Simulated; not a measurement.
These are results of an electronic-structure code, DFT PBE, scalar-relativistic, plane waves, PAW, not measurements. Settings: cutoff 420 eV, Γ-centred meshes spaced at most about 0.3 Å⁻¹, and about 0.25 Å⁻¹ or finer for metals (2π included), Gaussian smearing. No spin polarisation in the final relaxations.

Temperature and zero-point effects are left out.

Compare these two cells of Li2NiC, each relaxed at this level.

1. Space group P6_3/mmc (No. 194), hexagonal, a = 2.444 Å, c = 15.348 Å. Around Li lie 3 C at 2.13 Å, 6 Li at 2.44 Å and 3 Ni at 2.65 Å; Ni is surrounded by 6 Ni at 2.44 Å and 6 Li at 2.65 Å; C has 6 Li at 2.13 Å and 6 C at 2.44 Å.

2. Space group P-6m2 (No. 187), hexagonal, a = 2.456 Å, c = 8.211 Å. Around Li lie 1 C at 2.00 Å, 6 Li at 2.46 Å and 3 Ni at 2.54 Å; Ni is surrounded by 6 Ni at 2.46 Å and 6 Li at 2.54 Å; C has 2 Li at 2.00 Å and 6 C at 2.46 Å.

Question: Which would you expect to be lower, and how large is the difference?

Answer: Cell 1 is lower, by 286 meV/atom. Cell 1 has space group P6_3/mmc (No. 194), 9.9 Å³/atom and no gap on its mesh; cell 2 has space group P-6m2 (No. 187), 10.7 Å³/atom and no gap. Counting Li or Ni atoms around C (for each partner element, those within 1.25 times its shortest distance or 1.15 times the sum of covalent radii, where it is the nearest in units of that sum or under 1.3), cell 1 has C 6 and cell 2 has C 2. The denser one is the lower, and pressure would at first widen the difference. Even the lower one lies +0.76 eV/atom against the reference forms of the elements (uncorrected), so neither is stable at this level. Both come from invented guesses. A third cell relaxed alike, in P-3m1, lies 0.65 eV/atom below the lower of the two.

Trial moments died out on the coarse mesh in P6_3/mmc and P-6m2; another magnetic start might hold. Cells relaxed within their symmetry can be saddle points.

Wall-clock times with 4 to 8 atoms in the input, where recorded: PBE single point (2 runs), 10 to 12 s each; PBE cell relaxation (3 runs), 21 to 79 s each. They ran on one thread of Intel Xeon at 2.7 GHz. Launch command: `dft run input.yaml --threads 1 --pin off --max-ram 2560MiB --backend cpu --events-out ev --progress --plain --runs-dir out`. Each time covers all that its run computed. The hosts were shared, and the program was a development build.
